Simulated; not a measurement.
Relaxed sheet of ZnSe (a trial structure of the honeycomb type):

```
Zn Se
1.0
     4.06490    0.00000    0.00000
    -2.03245    3.52030    0.00000
     0.00000    0.00000   28.00000
Zn Se
1 1
Cartesian
  0.0000 2.3469 14.1294
  2.0324 1.1734 13.8706
```

These are results of an electronic-structure code, DFT PBE+D3(BJ), scalar-relativistic, plane waves, PAW, not measurements. Plane waves to 420 eV, a k mesh through Γ of 9×9×1 on the computed 2-atom cell and Gaussian smearing (0.02 eV); no spin polarisation. The sheet is isolated along c (Coulomb cut-off).

Atoms relax at each strain; stress is positive in compression. Unstrained: gap 1.88 eV, thickness 0.259 Å.

Under biaxial strain:

| strain (%) | ΔE (meV/cell) | σxx (N/m) | σyy (N/m) | gap | thickness (Å) |
| --- | --- | --- | --- | --- | --- |
| -4 | 87.3 | 2.57 | 2.57 | 2.22 eV | 0.527 |
| -2 | 21.5 | 1.27 | 1.27 | 2.09 eV | 0.398 |
| +2 | 20.9 | -1.16 | -1.16 | 1.50 eV | 0.017 |
| +4 | 85.1 | -2.28 | -2.28 | 1.19 eV | 0.010 |
| +7 | ? | ? | ? | ? | ? |

(1) Fill in the missing row.

An odd mesh misses points on the zone edge, so a gap read on it can be too wide.

## Answers

(1) ΔE (meV/cell): 250.7, σxx (N/m): -3.48, σyy (N/m): -3.48, gap: 0.76 eV, thickness (Å): 0.019.

Wall time of the runs with 2 atoms in the input, where recorded: PBE+D3(BJ) relaxation (5 runs), 35 to 53 s each on one thread (processor not recorded); PBE+D3(BJ) cell relaxation, 97 s on one thread of Arm Neoverse V2. The times give a sense of scale, and aren't a controlled comparison. Some hosts were shared, and the program was a development build.
